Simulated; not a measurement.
A single layer of LuBrCl after relaxation:

```
Lu Cl Br
1.0
     3.65484    0.00000    0.00000
    -1.82742    3.16518    0.00000
     0.00000    0.00000   32.00000
Lu Cl Br
1 1 1
Direct
  0.00000 0.00000 0.50195
  0.33333 0.66667 0.55318
  0.66667 0.33333 0.44487
```

The calculation used an electronic-structure code, DFT PBE+D3(BJ), scalar-relativistic, plane waves, PAW. Plane waves to 420 eV, a k mesh through Γ of 15×15×1 on the computed 3-atom cell and Gaussian smearing (0.10 eV); no spin polarisation. The sheet is isolated along c (Coulomb cut-off).

- Band gap on the sampled k points: none (metal)
- Work function: 3.30 eV (top face), 3.09 eV (bottom face)
- Bader charges (e): Lu1 1.58, Cl2 -0.81, Br3 -0.77

Path Γ–M–K–Γ, 16 steps a segment, one row in 4; levels in eV from the Fermi level, bands counted among those of the PAW valence electrons:

| k (1/Å) | point | band 17 | band 18 | band 19 | band 20 | band 21 | band 22 |
| --- | --- | --- | --- | --- | --- | --- | --- |
| 0.000 | Γ | -5.30 | -4.04 | -4.04 | 0.02 | 1.19 | 1.19 |
| 0.248 |  | -5.17 | -4.61 | -4.18 | 0.14 | 0.84 | 1.47 |
| 0.496 |  | -5.57 | -5.20 | -4.44 | -0.18 | 1.03 | 2.24 |
| 0.744 |  | -5.70 | -5.41 | -4.64 | -0.71 | 1.97 | 2.88 |
| 0.993 | M | -5.77 | -5.40 | -4.70 | -0.92 | 2.74 | 2.90 |
| 1.136 |  | -5.84 | -5.40 | -4.90 | -0.71 | 2.56 | 3.03 |
| 1.279 |  | -5.95 | -5.47 | -5.34 | -0.19 | 2.15 | 3.11 |
| 1.422 |  | -5.95 | -5.76 | -5.53 | 0.51 | 1.65 | 2.69 |
| 1.566 | K | -5.94 | -5.88 | -5.57 | 1.14 | 1.20 | 2.36 |
| 1.852 |  | -5.90 | -5.60 | -5.38 | 0.49 | 0.92 | 3.20 |
| 2.139 |  | -5.60 | -5.28 | -4.77 | 0.32 | 0.53 | 2.56 |
| 2.425 |  | -5.17 | -4.74 | -4.24 | 0.19 | 0.78 | 1.48 |
| 2.712 | Γ | -5.30 | -4.04 | -4.04 | 0.02 | 1.19 | 1.19 |

Spin-orbit coupling is left out, which matters for the bands of heavy elements. Spin polarisation was left out, and a magnetic state may lie lower. The sheet is a generated trial structure of the 1T type, which may not exist.

Time and hardware: the PBE+D3(BJ) single point behind this (3 atoms in its input) took 23 s of wall time on 4 threads of AMD EPYC 9R14 (Zen 4), with a peak memory of 1 GiB. The command was `dft run input.yaml --threads 4 --pin off --max-ram 10240MiB --backend cpu --events-out ev --progress --plain --runs-dir out`. The host was shared, and the program was a development build.
